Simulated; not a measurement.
This HfS2 structure is the end of a relaxation. The cell was found from a structure generator's guess, not taken from experiment.

Theory: DFT PBE+D3(BJ), scalar-relativistic, plane waves, PAW. Cutoff 420 eV, Γ-centred mesh, Gaussian smearing, no spin polarisation.

```
Hf S
1.0
     3.60903    0.00000    0.00000
    -1.80451    3.12551    0.00000
     0.00000    0.00000   12.61168
Hf S
2 4
Direct
  0.00000 0.00000 0.00000
  0.00000 0.00000 0.50000
  0.66667 0.33333 0.11535
  0.33333 0.66667 0.88465
  0.33333 0.66667 0.61535
  0.66667 0.33333 0.38465
```

Formation energies are uncorrected and refer to the elements' standard structures at the same level.

Q: What space group does it have?

A: P6_3/mmc (No. 194). Conventional cell: a = 3.609 Å, c = 12.612 Å. Hf has 6 S at 2.54 Å; around S lie 3 Hf at 2.54 Å.

Q: What is its formation energy per atom?

A: −1.584 eV/atom. It lies below the elements, which doesn't yet make it stable against other compounds or structures.

Q: Is it a metal?

A: No, the gap on the 12×12×4 mesh is 0.85 eV.

The last run used a 12×12×4 mesh (in the run's order of axes) for its 6-atom cell and Gaussian smearing of 0.02 eV. Spin–orbit coupling, which can matter for Hf, is left out. Kohn–Sham gaps at this level usually fall short of measured ones. A later test with randomly moved atoms led to a structure 23 meV/atom lower, so this end is a saddle point or a shallow minimum.

Wall time of the runs with 6 atoms in the input, where recorded: PBE+D3(BJ) single point, 5.3 s; PBE+D3(BJ) cell relaxation (2 runs), 23 s to 2.1 min each. They ran on one thread of Intel Xeon at 2.7 GHz. The times give a sense of scale, and aren't a controlled comparison. The hosts were shared with other jobs. The program was a development build.
